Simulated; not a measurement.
All numbers below come from an electronic-structure code, DFT PBE, scalar-relativistic, plane waves, PAW. Settings: cutoff 420 eV, Γ-centred meshes spaced at most about 0.3 Å⁻¹, and about 0.25 Å⁻¹ or finer for metals (2π included), Gaussian smearing. Collinear spin in cells that started with moments and kept them past the coarse steps, no spin elsewhere.

All energies are static (0 K, no zero-point motion).

Two relaxed structures of CoW₃:

A. (site moments Co 0.1 μB)

Space group P-6m2 (No. 187). a = 2.761 Å, b = 2.761 Å, c = 9.100 Å, α = 90.00°, β = 90.00°, γ = 120.00°
| atom | site | symmetry | x | y | z |
| --- | --- | --- | --- | --- | --- |
| Co | 1f | -6m2 | 0.6667 | 0.3333 | 0.5000 |
| W | 2h | 3m. | 0.3333 | 0.6667 | 0.7281 |
| W | 1e | -6m2 | 0.6667 | 0.3333 | 0.0000 |

B. (no spin)

Space group P4/mmm (No. 123). a = 2.684 Å, b = 2.684 Å, c = 8.207 Å, α = 90.00°, β = 90.00°, γ = 90.00°
```
atom  site  symmetry       x       y       z
  Co    1c     4/mmm  0.5000  0.5000  0.0000
   W    2g       4mm  0.0000  0.0000  0.7787
   W    1d     4/mmm  0.5000  0.5000  0.5000
```

Question: Which is lower in energy, and by how much?

Answer: B is lower, by 191 meV/atom. A has Co and W ordered on hcp sites, space group P-6m2 (No. 187), 15.0 Å³/atom and no gap on its mesh; B has Co and W ordered on fcc sites, space group P4/mmm (No. 123), 14.8 Å³/atom and no gap. Counting all near atoms (those within 1.25 times the shortest distance at each site; a plus sign parts nearer from farther groups; a slash parts the counts of unlike sites), A has Co 12, W 12 and B has Co 12, W 4+8/8+4. Their magnetic states differ too. Even the lower one lies +0.17 eV/atom against the reference forms of the elements (uncorrected), so neither is stable at this level. In A, Co is surrounded by 6 W at 2.62 Å and 6 Co at 2.76 Å; W on a site of symmetry 3m is surrounded by 3 Co at 2.62 Å, 6 W at 2.76 Å and 3 W at 2.94 Å; around W on a site of symmetry -6m2 lie 6 W at 2.76 Å and 6 W at 2.94 Å. In B, Co has 8 W at 2.63 Å and 4 Co at 2.68 Å; W on a site of symmetry 4mm has 4 Co at 2.63 Å, 4 W at 2.68 Å and 4 W at 2.97 Å; W on a site of symmetry 4/mmm is surrounded by 4 W at 2.68 Å and 8 W at 2.97 Å. Both come from invented guesses.

Spin–orbit coupling, which can matter for W, is left out. Another magnetic order may lie lower. Trial moments died out on the coarse mesh in P4/mmm; another magnetic start might hold. Cells relaxed within their symmetry can be saddle points.

The preference for B probably reflects its layer pattern more than fcc stacking as such. Each Co atom there has eight W neighbours instead of six, at nearly the same Co–W distance, so B gains unlike 3d–5d bonds. It also has fewer Co–Co contacts, and these are less stretched than in A, where the Co layer must match the wider spacing of the W layers. The small Co moment in A fits strong mixing of Co 3d with W 5d states and dilution of the Co–Co exchange that sustains ferromagnetism in the element.

That even B lies above the elements is chemically reasonable. Tungsten's roughly half-filled d band strongly favours bcc, and both candidates force a W-rich alloy onto close-packed sites. The positive energy therefore counts against these two arrangements, not against Co–W bonding in general, which is known to stabilise compounds richer in Co. Because stacking and layer pattern change together, the energy difference can't be read as an intrinsic fcc–hcp preference at this composition.

Wall-clock times with 4 atoms in the input, where recorded: PBE single point, 25 s; PBE cell relaxation (2 runs), 6.4 to 24 min each. They ran on one thread of Intel Xeon at 2.5 GHz (Skylake/Cascade Lake). Launch command: `dft run input.yaml --threads 1 --pin off --max-ram 2560MiB --backend cpu --events-out ev --progress --plain --runs-dir out`. The times give a sense of scale, and aren't a controlled comparison. The hosts were shared, and the program was a development build.
